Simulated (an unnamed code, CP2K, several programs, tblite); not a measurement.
Energy against volume for AgI built on the rocksalt prototype, at fixed shape and fractional coordinates, computed by several methods (PBE and r2SCAN, where shown, with plane waves in the unnamed code); the cell shown is that of r2SCAN. Space group Fm-3m (No. 225), cubic; conventional cell a = 6.125 Å, 28.72 Å³ an atom. Around Ag lie 6 I at 3.06 Å; around I lie 6 Ag at 3.06 Å. The cell comes from a prototype generator: it can be a known phase or a hypothetical one. Spin polarisation is off. Energies count from each curve's lowest point; fits are third-order Birch-Murnaghan.

```
Ag I
1.0
     0.00000    3.06255    3.06255
     3.06255    0.00000    3.06255
     3.06255    3.06255    0.00000
Ag I
1 1
Direct
  0.00000 0.00000 0.00000
  0.50000 0.50000 0.50000
```

PBE/DZVP (CP2K), on the shape of the cell shown:
```
V (Å³/atom)  E (meV/atom)
     25.277        104.67
     27.001         34.52
     28.724          3.74
     30.448          0.00
     32.171         14.84
```
V₀ = 29.86 Å³ an atom and B₀ = 34 GPa.

Task: r2SCAN, on the shape of its own relaxed cell, gives

| V (Å³/atom) | E (meV/atom) |
| --- | --- |
| 27.001 | 14.76 |
| 27.863 | 3.57 |
| 28.724 | 0.00 |
| 29.586 | 2.74 |
| 30.448 | 10.71 |

What equilibrium volume and bulk modulus follow?

Result: V₀ = 28.75 Å³ an atom and B₀ = 39 GPa.

GFN1-xTB (tblite), on the shape of the cell shown, as a cluster of 64 atoms at the zone centre:
```
V (Å³/atom)  E (meV/atom)
     25.277        135.20
     27.001         36.95
     28.724          0.00
     30.448          6.28
     32.171         42.98
```
V₀ = 29.27 Å³ an atom and B₀ = 60 GPa.

GFN2-xTB (tblite), on the shape of the cell shown, as a cluster of 64 atoms at the zone centre:
```
V (Å³/atom)  E (meV/atom)
     25.277         83.89
     27.001         21.30
     28.724          0.00
     30.448          8.20
     32.171         37.88
```
V₀ = 29.02 Å³ an atom and B₀ = 43 GPa.

PBE/SZV (CP2K), on the shape of the cell shown:
```tsv
V (Å³/atom)	E (meV/atom)
25.277	277.98
27.001	142.65
28.724	60.65
30.448	16.66
32.171	0.00
```
The lowest point is an end point, so the minimum isn't bracketed.

Wall time of the runs, where recorded: r2SCAN single point in the unnamed code (5 runs, 2 atoms), 1.7 to 2 s each on 2 threads. They ran on Arm Neoverse V2. The hosts were shared, and the unnamed code was a development build.
